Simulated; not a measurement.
Input

```yaml
crystal:
  lattice:
    - [3.5390101134, 0.0, 0.0]
    - [-1.7695050567, 3.0648726624, 0.0]
    - [0.0, 0.0, 5.5624928443]
  atoms:
    - { symbol: Tl, position: [0.3333333333, 0.6666666667, 0.25] }
    - { symbol: Tl, position: [0.6666666667, 0.3333333333, 0.75] }
hamiltonian:
  xc: r2scan0
  pseudopotentials:
    kind: paw
    paw:
      Tl: "pseudopotentials/Tl.paw"
basis:
  ecutwfc: 500
  fft_grid_basis: typed
kpoints:
  mp_grid: { grid: [5, 5, 3], shift: [0, 0, 0] }
magnetization:
  spin_polarized: false
scf:
  occupations: { method: fermi_dirac, width: 0.1 }
```

Terminal output

```
Engine: dft, x86_64-unknown-linux-gnu
Pseudopotentials: kind: paw
Pseudopotential: Tl, paw, valence charge 13, recommended cutoff 500 eV (meta_gga) 
Functional definition: r2SCAN0
  parameter a = 0.25
  parameter k0 = 0.174
  parameter k1 = 0.065
  parameter a1 = 4.9479
  exchange = (1 - a)*r2scan_x(k0 = k0, k1 = k1, a1 = a1) + a*exact_x
  correlation = r2scan_c
Crystal: 2 atoms, lattice volume = 60.334 Å³
Basis set: ecut = 500 eV, 1509 PW (Γ), exchange–correlation on 108×108×180 points (64 copies of the dense FFT grid, shifted against one another)
Bands: 17, of which v1, the nominal top of the filled ones, is band 13 counted from 1 (12 counted from 0)
Symmetry: 24 space group operations
Space group: P63/mmc (ITA 194), of the structure as read, at distance tolerance 3.9e-5 Å
k-points: 10 of 75
Non-local potential: Tl, projectors of the file, l = 0: 2, l = 1: 2, l = 2: 2, l = 3: 1
PAW form: soft (Blöchl's): semilocal exchange-correlation on the pseudo side does not see the compensation charge
PAW frozen core: Tl, regenerated for the run's functional, and the local potential with it (the file was generated under x = pbe(κ = 0.804, μ = 0.2195149727645171), c = pbe(β = 0.06672455060314922))
PAW one-centre angular grid: Tl, 590 points (default); XC on 160 Gauss nodes
Initial density: superposition of atomic densities (neutral atoms: chi_scale 0, normalization atom), corrected by the library's trained network
Initial wavefunctions: pseudopotential atomic-orbital guess
Functional: x = r2scan, c = r2scan; τ floored in thin density (d = 2e-4 eV/Å³), warm-up for x = 0.75 r2scan + 0.25 exact, c = r2scan; τ floored in thin density (d = 2e-4 eV/Å³)
SCF iter   1: F=—  HF=-22917.170884 eV  |F-HF|=—  |Δ(HF+E_count)|=         —  Δρ=7.96e-3  dr2=3.42e-2  dr2_τ=1.14e-2  ethr=1.77e-3  ⟨swp⟩=6.4  Hψ=736  notcnv=0
SCF iter   2: F=—  HF=-22917.163233 eV  |F-HF|=—  |Δ(HF+E_count)|=   7.65e-3  Δρ=3.39e-3  dr2=7.01e-3  dr2_τ=3.53e-4  ethr=1.31e-4  ⟨swp⟩=3.0  Hψ=356  notcnv=0  defer=1
iter 3 solved again at ethr=1.17e-6 eV; its pass at ethr=2.69e-5 eV (dr2=3.03e-4 eV) is discarded
SCF iter   3: F=—  HF=-22917.162232 eV  |F-HF|=—  |Δ(HF+E_count)|=   1.00e-3  Δρ=7.15e-4  dr2=3.05e-4  dr2_τ=5.74e-5  ethr=1.17e-6  ⟨swp⟩=2.8  Hψ=761  notcnv=0  defer=1
SCF iter   4: F=—  HF=-22917.162420 eV  |F-HF|=—  |Δ(HF+E_count)|=   1.88e-4  Δρ=3.97e-4  dr2=1.15e-4  dr2_τ=5.93e-5  ethr=1.17e-6  ⟨swp⟩=3.7  Hψ=416  notcnv=0  defer=1
SCF iter   5: F=—  HF=-22917.162416 eV  |F-HF|=—  |Δ(HF+E_count)|=   4.13e-6  Δρ=7.73e-5  dr2=4.73e-6  dr2_τ=7.03e-7  ethr=4.42e-7  ⟨swp⟩=3.1  Hψ=440  notcnv=0  defer=1
SCF iter   6: F=—  HF=-22917.162420 eV  |F-HF|=—  |Δ(HF+E_count)|=   4.33e-6  Δρ=2.19e-5  dr2=3.96e-7  dr2_τ=1.18e-7  ethr=1.82e-8  ⟨swp⟩=4.3  Hψ=461  notcnv=0  defer=1
SCF iter   7: F=—  HF=-22917.162421 eV  |F-HF|=—  |Δ(HF+E_count)|=   3.85e-7  Δρ=5.34e-6  dr2=1.64e-8  dr2_τ=2.41e-9  ethr=1.52e-9  ⟨swp⟩=3.4  Hψ=443  notcnv=0
SCF iter   8: F=—  HF=-22917.162421 eV  |F-HF|=—  |Δ(HF+E_count)|=   2.07e-8  Δρ=1.52e-6  dr2=1.05e-9  dr2_τ=6.84e-10  ethr=6.33e-11  ⟨swp⟩=3.7  Hψ=379  notcnv=0
SCF iter   9: F=-22917.162421 eV  HF=-22917.162421 eV  |F-HF|=6.55e-11  |Δ(HF+E_count)|=  8.55e-10  Δρ=2.22e-7  dr2=2.87e-11  dr2_τ=9.13e-12  ethr=4.06e-12  ⟨swp⟩=3.9  Hψ=456  notcnv=0
SCF 1 converged in 9 iterations: F = -22917.162421 eV  dr2 = 2.87e-11
Initial density: handed on by an earlier stage of this run
Initial wavefunctions: those handed on with the density
Functional: x = 0.75 r2scan + 0.25 exact, c = r2scan; τ floored in thin density (d = 2e-4 eV/Å³)
Frozen-core exchange: fock
iter 1 solved again at ethr=1.08e-5 eV; its pass at ethr=1.00e-1 eV (dr2=2.80e-3 eV) is discarded
SCF iter   1: F=—  HF=-22911.785007 eV  |F-HF|=—  |Δ(HF+E_count)|=         —  Δρ=2.59e-3  dr2=5.05e-3  dr2_τ=4.72e-4  ethr=1.08e-5  ⟨swp⟩=5.3  Hψ=928  notcnv=0
SCF iter   2: F=—  HF=-22911.785422 eV  |F-HF|=—  |Δ(HF+E_count)|=   4.15e-4  Δρ=9.46e-4  dr2=2.39e-3  dr2_τ=6.19e-5  ethr=1.08e-5  ⟨swp⟩=3.0  Hψ=333  notcnv=0
SCF iter   3: F=—  HF=-22911.796435 eV  |F-HF|=—  |Δ(HF+E_count)|=   1.10e-2  Δρ=7.77e-4  dr2=2.87e-4  dr2_τ=3.47e-5  ethr=1.07e-6  ⟨swp⟩=4.7  Hψ=504  notcnv=0
SCF iter   4: F=—  HF=-22911.796527 eV  |F-HF|=—  |Δ(HF+E_count)|=   9.26e-5  Δρ=1.83e-4  dr2=5.43e-5  dr2_τ=5.85e-7  ethr=9.54e-7  ⟨swp⟩=3.0  Hψ=326  notcnv=0
SCF iter   5: F=—  HF=-22911.796532 eV  |F-HF|=—  |Δ(HF+E_count)|=   4.58e-6  Δρ=2.35e-5  dr2=4.37e-5  dr2_τ=1.66e-7  ethr=4.50e-8  ⟨swp⟩=3.6  Hψ=467  notcnv=0
SCF iter   6: F=-22911.796847 eV  HF=-22911.796847 eV  |F-HF|=1.18e-7  |Δ(HF+E_count)|=   3.15e-4  Δρ=1.27e-4  dr2=6.65e-6  dr2_τ=5.87e-7  ethr=1.10e-9  ⟨swp⟩=5.6  Hψ=770  notcnv=0  defer=2
SCF 2 stopped early in 6 iterations: F = -22911.796847 eV  dr2 = 6.65e-6
hybrid outer 1: dexx = +1.257e-2 eV, tail = 2.46e-5 eV
Frozen-core exchange: fock
SCF iter   1: F=—  HF=-22911.796734 eV  |F-HF|=—  |Δ(HF+E_count)|=         —  Δρ=4.23e-5  dr2=3.39e-6  dr2_τ=3.96e-7  ethr=4.72e-7  ⟨swp⟩=2.9  Hψ=351  notcnv=0
SCF iter   2: F=—  HF=-22911.796735 eV  |F-HF|=—  |Δ(HF+E_count)|=   1.42e-7  Δρ=1.77e-5  dr2=2.90e-6  dr2_τ=2.77e-8  ethr=2.21e-9  ⟨swp⟩=4.1  Hψ=460  notcnv=0
SCF iter   3: F=-22911.796804 eV  HF=-22911.796804 eV  |F-HF|=1.07e-8  |Δ(HF+E_count)|=   6.96e-5  Δρ=6.62e-6  dr2=4.84e-8  dr2_τ=2.71e-9  ethr=3.75e-10  ⟨swp⟩=4.5  Hψ=516  notcnv=0
SCF 3 converged in 3 iterations: F = -22911.796804 eV  dr2 = 4.84e-8
hybrid outer 2: dexx = +4.262e-7 eV, tail = 1.08e-7 eV, Δε = 3.09e-3 eV (about 2.89e-4 eV left of the loop's levels)
hybrid SCF converged: 2 outer / 9 inner (+9 warm-up), last move |dexx| = 4.26e-7 eV, tail = 1.08e-7 eV
Stability not checked: this state was not tested for a lower state beside it, because the functional holds exact exchange (a hybrid, or Hartree-Fock), whose exchange loop this test does not read (fock_operator; see scf.lower_state_search)
Free energy (F): -22911.796804 eV
Frozen-core exchange: fock
Harris-Foulkes:  -22911.796804 eV  (|F-HF|=1.07e-8)
Internal energy: -22911.780263 eV  (E = F + TS)
E sigma→0 (E₀):  -22911.788533 eV
Entropy (-TS):   -0.016541 eV (-8.271 meV/atom)
Fermi energy:    9.859643 eV
--- Per-component energies (eV) ---
  E_band       = -61.789847
  E_kinetic    = 669.967310
  E_local      = -1818.645547  (includes V_loc(G=0)·N_el)
  E_nonlocal   = 632.905853
  E_hartree    = 675.083703
  E_xc         = -337.915289
  E_vxc        = -240.225927  (∫ρ·V_xc dr)
  E_exx        = -66.261569  (= α·E_x^exact, valence–valence)
  E_paw        = -20411.924826  (= ΣΔE_a)
  E_vpaw       = -540.804299  (= ΣTr[D̂ρ^β])
  E_aug_tail   = 0.000035  (compensation charges beyond the density's cutoff)
  E_vtau       = 17.363831  (kinetic-family band-sum trace: ∫τ·v_τ [+ j·A + Jᵃ·Aᵃ] dr)
  E_ewald      = -2257.306212
  E_core_change = 2.316280  (= ΣΔE_core)
  E_smearing   = -0.016541  (= −TS)
  E_closure    = -0.000000  (closes the sum)
  Σ components = -22911.796804   (vs F -22911.796804, Δ=-3.64e-12)
--- Band table (eV; the first three rows and the last of 10) ---
  k-point 0: bands = ["-4.7280", "-4.5312", "-4.5072", "-4.5072", "-4.4577", "-4.4577", "-4.4392", "-4.4392", "-4.1045", "-4.1045", "-2.0273", "3.5048", "6.3452", "18.2546", "18.2546"]
  k-point 1: bands = ["-4.6638", "-4.5618", "-4.5618", "-4.5585", "-4.5136", "-4.5136", "-4.2878", "-4.2878", "-4.1434", "-4.1434", "-1.3260", "0.8165", "10.9215", "16.9321", "18.7560"]
  k-point 2: bands = ["-4.7068", "-4.5589", "-4.5215", "-4.4995", "-4.4684", "-4.3739", "-4.3683", "-4.3255", "-4.2136", "-4.0796", "-1.1906", "4.0411", "7.3643", "13.2328", "16.1633"]
  k-point 9: bands = ["-4.7242", "-4.6697", "-4.5602", "-4.5419", "-4.4647", "-4.2449", "-4.2250", "-4.2076", "-4.1116", "-4.0641", "3.5625", "4.3485", "7.4459", "8.5297", "11.1410"]
  guard bands above this table: 2 of the run's 17 bands. The solve was not asked for them (output.publish_guard_bands: true or output.eigenvalues: true publishes all)
```

Time and hardware: the run behind this (2 atoms in its input) took 9.1 s of wall time on 4 threads (processor not recorded). The program was a development build.
